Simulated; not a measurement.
# Computed properties of BeSe

```
CELL_PARAMETERS angstrom
3.65046 0.00000 0.00000
-1.82523 3.16139 0.00000
0.00000 0.00000 6.01875
ATOMIC_POSITIONS crystal
Be 0.33333 0.66667 0.00104
Be 0.66667 0.33333 0.50104
Se 0.33333 0.66667 0.37496
Se 0.66667 0.33333 0.87496
```

Atoms are numbered in the order listed.

The structure comes from a relaxation in the same program, started in the wurtzite type, and has space group P6_3mc. Whether it is a known phase or the ground state wasn't checked.

Methods: DFT, PBE, all-electron LAPW, scalar-relativistic; DFT, PBE, PAW with the program's default frozen-core files, scalar-relativistic; DFT, PBE, all-electron PAW with datasets made for the crystal, scalar-relativistic.

For LAPW: a Γ-centred 12×12×6 k mesh, Fermi–Dirac smearing of 0.03 eV, basis error target 1 meV/atom, no spin polarisation. PAW takes a cutoff of 420 eV at this cell. The crystal-made all-electron datasets (AE datasets) take a cutoff of 200 eV at this cell. The runs share mesh, smearing and spin set-up. Values come from LAPW unless marked.

- Band gap: 3.33 eV, indirect from Γ to K (0.333, 0.333, 0)
- Smallest direct gap on the path: 3.96 eV
- Löwdin charges (with 0.66 e of the cell spilling out of the atomic basis, so their sizes and signs hang on that basis): Be1 1.36, Se3 -1.03 e
- Bader charges (from the PAW run): Be1 +1.57, Se3 -1.57 e
- Field gradients Vzz (crystal-made datasets): Be1 0.01 (η = 0.00), Se3 0.96 (η = 0.00) in 10²¹ V/m²
- Volume per atom: 117.2 bohr³
- Pressure at this cell: 0.0 kbar

Cost: 3 timed runs behind this (inputs of 4 atoms) took 17 to 47 s of wall time each, on one thread (processor not recorded). The program was a development build.
